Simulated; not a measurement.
MgSe: single point with r2SCANh

The system is MgSe.

```xyz
2
Lattice="3.0541 0.0000 0.0000 0.0000 3.1121 0.0000 0.0000 0.0000 4.8771" Properties=species:S:1:pos:R:3 pbc="T T T"
Mg    0.0000    0.0000    0.0000
Se    0.0000    1.5561    2.4386
```

The cell was built by a generator and needn't be a form met in nature.

```
Program             : unnamed code
Task                : single point
Functional          : r2SCANh
Potentials or basis : built-in PAW
Cutoff              : 500 eV (not typed: the program's choice for these potentials)
k mesh              : 5 × 5 × 3
Occupations         : fermi-dirac, width 0.05 eV
Spin                : no spin polarisation
```

```yaml
Pressure: -1.7 GPa
Band_gap_on_the_k_mesh: none (metal or under the smearing width)
```

Stress tensor (GPa, compression positive):
```
 5.38  0.00  0.00
 0.00 -0.68  0.00
 0.00  0.00 -9.73
```

Levels at points of the mesh, in eV from the Fermi level:
| k point | band 11 | band 12 | band 13 | band 14 | band 15 | band 16 |
| --- | --- | --- | --- | --- | --- | --- |
| (0.00, 0.00, 0.00) | -5.46 | -3.88 | 0.42 | 1.05 | 6.47 | 7.94 |

Run time: 24 s on 1 × NVIDIA H100 80GB HBM3 with 2 threads of AMD EPYC 7R13 Processor (Zen 3), with other jobs on the host, peak memory 1.8 GiB.

Caveat: the k mesh is coarse (spacing up to 0.43 Å⁻¹), so the values aren't converged, least of all with exact exchange; the PAW data sets come from PBE, with cores solved anew for the run's functional, which leaves a small shift of forces and pressure; the thresholds are loose for stress.
